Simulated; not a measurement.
Li2S (begun as CdCl2 type, now Fm-3m) from its elements: all-electron against pseudopotential results

```xyz
3
Lattice="1.9991 -1.1542 3.2651 0.0000 2.3084 3.2651 -1.9991 -1.1542 3.2651" Properties=species:S:1:pos:R:3 pbc="T T T"
S     0.0000    0.0000    0.0000
Li    0.0000    0.0000    2.4488
Li    0.0000    0.0000    7.3466
```

The cell comes from a relaxation on PAW files under the same functional, begun from a prototype that needn't be the stable phase.

Level of theory: DFT with PBEsol, scalar-relativistic, in the program; a Γ-centred 12×12×12 k mesh, Fermi–Dirac smearing of 0.05 eV, no spin polarisation. LAPW: all electrons, basis error target 0.5 meV/atom; PAW: frozen-core files, cutoff 420 eV; crystal datasets: all electrons, by PAW datasets that the program makes for each cell.

The elements are taken as Li bcc, S S6 rings, each relaxed on PAW files under the same functional and computed by the same method as the compound; zero-point and thermal terms are left out. The functional lacks long-range dispersion, which matters for the layered or molecular reference states. S6 rings stand in for α-S8.

The PAW files were made under PBE.

Give the formation energy by each method, with the residual pressure at this cell and the LAPW gap.



```
          method  ΔE(formation) (eV/atom)  P at this cell (GPa)  gap (eV)
            LAPW                   -1.371                 -0.02      3.20
             PAW                   -1.371                  0.01         –
crystal datasets                   -1.371                 -0.02         –
```

Give the LAPW value for one formula unit in kJ/mol.

-1.371 eV/atom × 3 atoms × 96.485 kJ/(mol·eV) = -396.8 kJ/mol, at zero temperature and without zero-point motion.

What Bader charges does the PAW density give?

S1 -1.72 e, Li2 +0.86 e.

Timing: 3 timed runs behind this (inputs of 3 atoms) needed 4.8 to 14 s of wall time each, on one thread of AMD EPYC 9R45 (Zen 5). Launch command: `dft run input.yaml --threads 1 --pin off --max-ram 3072MiB --backend cpu --events-out ev --progress --plain --runs-dir out`. The hosts were shared, so the times are rough. The program was a development build.
